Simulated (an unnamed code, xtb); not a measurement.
## Errors in the dipole moment

8 molecules of light elements (H to F); the dipole moment in D, computed less measured. Shapes, held fixed at every level: PBE0-D4/def2-TZVP. No vibrational averaging. Dipoles are compared by magnitude; molecules under 1 D, whose direction can flip, are left out. Programs: unnamed code, xtb 6.7.1. Measured values: NIST CCCBDB.

Levels: A = GFN0-xTB; B = r2SCAN-D4/def2-TZVPP; C = B3LYP-D4/def2-TZVPP; D = wB97M-V/def2-TZVPP.

```json
{"molecule": "C2H2O (ethenone)", "measured": "1.42", "A": "-0.11", "B": "-0.01", "C": "+0.03", "D": "-0.02"}
{"molecule": "CH3N (methanimine)", "measured": "2.00", "A": "+0.90", "B": "-0.04", "C": "-0.01", "D": "+0.01"}
{"molecule": "CHF3 (trifluoromethane)", "measured": "1.65", "A": "+0.32", "B": "-0.15", "C": "-0.08", "D": "-0.09"}
{"molecule": "C2H4O (oxirane)", "measured": "1.89", "A": "-0.34", "B": "-0.11", "C": "-0.02", "D": "-0.01"}
{"molecule": "C2H4F2 (1,1-difluoroethane)", "measured": "2.27", "A": "+0.40", "B": "-0.13", "C": "-0.07", "D": "-0.08"}
{"molecule": "C3H3NO (oxazole)", "measured": "1.50", "A": "+3.30", "B": "+0.07", "C": "+0.06", "D": "+0.07"}
{"molecule": "C3H4O (cyclopropanone)", "measured": "2.67", "A": "-0.99", "B": "+0.22", "C": "+0.27", "D": "+0.27"}
{"molecule": "C4H5N (pyrrole)", "measured": "1.84", "A": "+1.76", "B": "+0.10", "C": "+0.07", "D": "+0.11"}
```

**Question.** Sum up the errors.

**Answer.** 
```json
{"level": "GFN0-xTB", "kind": "semi-empirical", "mean error": "+0.655", "mean absolute error": "1.015", "worst case": "C3H3NO"}
{"level": "r2SCAN-D4/def2-TZVPP", "kind": "meta-GGA", "mean error": "-0.006", "mean absolute error": "0.104", "worst case": "C3H4O"}
{"level": "B3LYP-D4/def2-TZVPP", "kind": "global hybrid", "mean error": "+0.031", "mean absolute error": "0.076", "worst case": "C3H4O"}
{"level": "wB97M-V/def2-TZVPP", "kind": "range-separated hybrid", "mean error": "+0.033", "mean absolute error": "0.083", "worst case": "C3H4O"}
```

On this set B3LYP-D4/def2-TZVPP has the smallest mean absolute error and GFN0-xTB the largest. No level errs clearly to one side. The tabulated value of C4H5N is in doubt (older tables, estimates, or at odds with other calculations) and kept here. Over the 7 molecules whose values aren't doubted the mean absolute errors are A 0.909; B 0.104; C 0.077; D 0.079. The smallest two are near a tie. The set is small.

The main divide is between GFN0-xTB and the three density functionals, and it follows composition. GFN0-xTB makes the nitrogen and fluorine compounds too polar, but the molecules with oxygen as their only heteroatom not polar enough. Oxazole, at +3.30 D, dominates its mean error. Because this method doesn't iterate the charges to self-consistency, the electron density can't fully relax against the polarity it creates. That probably matters most in heteroaromatic rings, where σ withdrawal and π donation partly cancel.

Among the functionals, the residuals mostly share sign and size. Cyclopropanone is too polar by +0.22 to +0.27 D with all three, which suggests a common source, such as the geometry or the reference value, rather than the exchange treatment. Both fluoroalkanes come out too low, most so with r2SCAN, as expected if exact exchange helps to localise charge on fluorine. The differences between the two hybrids are too small to support a general preference for either.

Wall-clock times: B3LYP-D4/def2-TZVPP single point in the unnamed code (8 runs, 5 to 10 atoms), 0.85 to 3.8 s each on 2 to 4 threads; r2SCAN-D4/def2-TZVPP single point in the unnamed code (8 runs, 5 to 10 atoms), 1.4 to 5.5 s each on 2 to 4 threads; wB97M-V/def2-TZVPP single point in the unnamed code (8 runs, 5 to 10 atoms), 2.4 to 11 s each on 2 to 4 threads; PBE0-D4/def2-TZVP vibrational analysis in the unnamed code (8 runs, 5 to 10 atoms), 11 s to 1.9 min each on 2 to 4 threads. They ran on various AMD EPYC, Arm Neoverse and Intel Xeon processors (where recorded). The times give a sense of scale, and aren't a controlled comparison. Some hosts were shared with other jobs. The unnamed code was a development build.
